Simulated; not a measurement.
CuO:

```
Cu O
1.0
     2.83633    0.00000    0.00000
    -1.41816    2.45633    0.00000
     0.00000    0.00000    2.76811
Cu O
1 1
Cartesian
  0.0000 0.0000 0.0000
  1.4182 0.8188 1.3841
```

Measurements of this composition are mostly on another form, of space group No. 15.

```yaml
Program: an electronic-structure code
Task: relaxation of cell and atoms
Functional: LDA
Potentials_or_basis: built-in PAW
Cutoff: "420 eV (not typed: the program's choice for these potentials)"
k_mesh: 11 × 11 × 10
Occupations: fermi-dirac, width 0.05 eV
Spin: no spin polarisation
```

At the start: volume 9.64 Å³/atom.

**Question.** Where does the relaxation end?

**Answer.** It ends after 8 steps and the volume is 8.86 Å³/atom (-8.1 %); space group P-6m2 (No. 187, to 0.05 Å).

The path:
```csv
step,energy change (eV),largest force (eV/Å),volume (Å³)
1,0.0000,0.0000,19.29
2,-0.0883,0.0000,18.48
3,-0.1150,0.0000,17.64
4,-0.1149,0.0000,17.77
5,-0.1150,0.0000,17.76
6,-0.1082,0.0000,17.76
7,-0.1085,0.0000,17.73
8,-0.1083,0.0000,17.73
```

Final structure:
```
Cu O
1.0
     2.79519    0.00000    0.00000
    -1.39760    2.42071    0.00000
     0.00000    0.00000    2.61979
Cu O
1 1
Cartesian
  0.0000 0.0000 0.0000
  1.3976 0.8069 1.3099
```

Caveat: the plane-wave basis is chosen anew once the cell has moved, so the energies of steps on either side of that aren't comparable; the pressure holds a Pulay correction of +1.1 GPa for the finite cutoff; an odd number of electrons without spin polarisation forces a metal; a magnetic or distorted state may lie lower; the run has no spin polarisation; the PAW data sets come from PBE, with cores solved anew for the run's functional, which leaves a small shift of forces and pressure.

Cost: the LDA cell relaxation behind this (2 atoms in its input) needed 13 s on 2 threads of Arm Neoverse V2, with a peak memory of 0.33 GiB. Command: `dft run input.yaml --threads 2 --pin off --max-ram 5632MiB --backend cpu --events-out ev --progress --plain --runs-dir out`. The host was shared with other jobs. The program was a development build.
